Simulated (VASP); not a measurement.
Input of a VASP 6.6.1 run:

File INCAR:

```
PREC     = Accurate       # precision mode
ENCUT    = 520            # plane-wave cutoff, eV
EDIFF    = 1E-6           # SCF threshold, eV
ISMEAR   = 1              # smearing method
SIGMA    = 0.1            # smearing width, eV
LREAL    = False          # projectors in reciprocal space
LASPH    = True           # aspherical terms in the spheres
NELM     = 80             # most SCF steps
ALGO     = Normal         # electronic algorithm
ISIF     = 2              # what is computed and relaxed
LWAVE    = False          # write WAVECAR
LCHARG   = True           # write CHGCAR
LDIPOL   = True         
IDIPOL   = 3            
DIPOL    = 0.5 0.5 0.500
GGA      = PE             # functional
LVHAR    = True         
LVACPOTAV= True         
KPAR     = 2
```

The input KPOINTS:

```
Automatic mesh
0
Gamma
  3 3 1
```

Contents of POSCAR:

```
Si8H                                    
1.0
    3.8668983000      0.0000000000      0.0000000000
   -1.9334491000      3.3488322000      0.0000000000
    0.0000000000      0.0000000000     30.4797357100
  Si              H             
     8     1
Direct
     0.0000000000000000    0.0000000000000000    0.3576167189374000
     0.6666669999999968    0.3333330000000032    0.3825777968816091
     0.6666669999999968    0.3333330000000032    0.4601685761205288
     0.3333330000000032    0.6666669999999968    0.4860594036192795
     0.3333330000000032    0.6666669999999968    0.5639614832920321
     0.0000000000000000    0.0000000000000000    0.5893795568590001
     0.0000000000000000    0.0000000000000000    0.6676792240403648
     0.6666669999999968    0.3333330000000032    0.6882087272074483
     1.0000000000000000    0.0000000000000000    0.3082724530423439
```

Potentials or basis: VASP PAW PBE potentials, release 64 (Si, H).

Launch:

```bash
$ cat potpaw_PBE.64/Si/POTCAR potpaw_PBE.64/H/POTCAR > POTCAR
$ mpirun -np 2 vasp_std > vasp.out
```

Problem. Estimate the work function of the upper face.

Solution. 4.60 eV.

Problem. Predict the work function of the lower face.

Solution. 4.40 eV.

Problem. Predict the band gap on the k mesh.

Solution. None (metal or under the smearing width).

Problem. Estimate the largest force.

Solution. 0.186 eV/Å.

Forces on the atoms (eV/Å):
```
Si   0.000  0.000  0.146
Si   0.000  0.000 -0.051
Si   0.000  0.000  0.116
Si   0.000  0.000 -0.012
Si   0.000  0.000  0.065
Si   0.000  0.000 -0.186
Si   0.000  0.000  0.012
Si   0.000  0.000 -0.102
H    0.000  0.000  0.012
```

Caveat: the k mesh is coarse (spacing up to 0.63 Å⁻¹), so the values aren't converged.

Time and hardware: the VASP run behind this needed 46 s (wall time) on 2 MPI ranks of Intel Xeon Platinum 8488C (Sapphire Rapids). The host was shared with other jobs, which can slow a run.
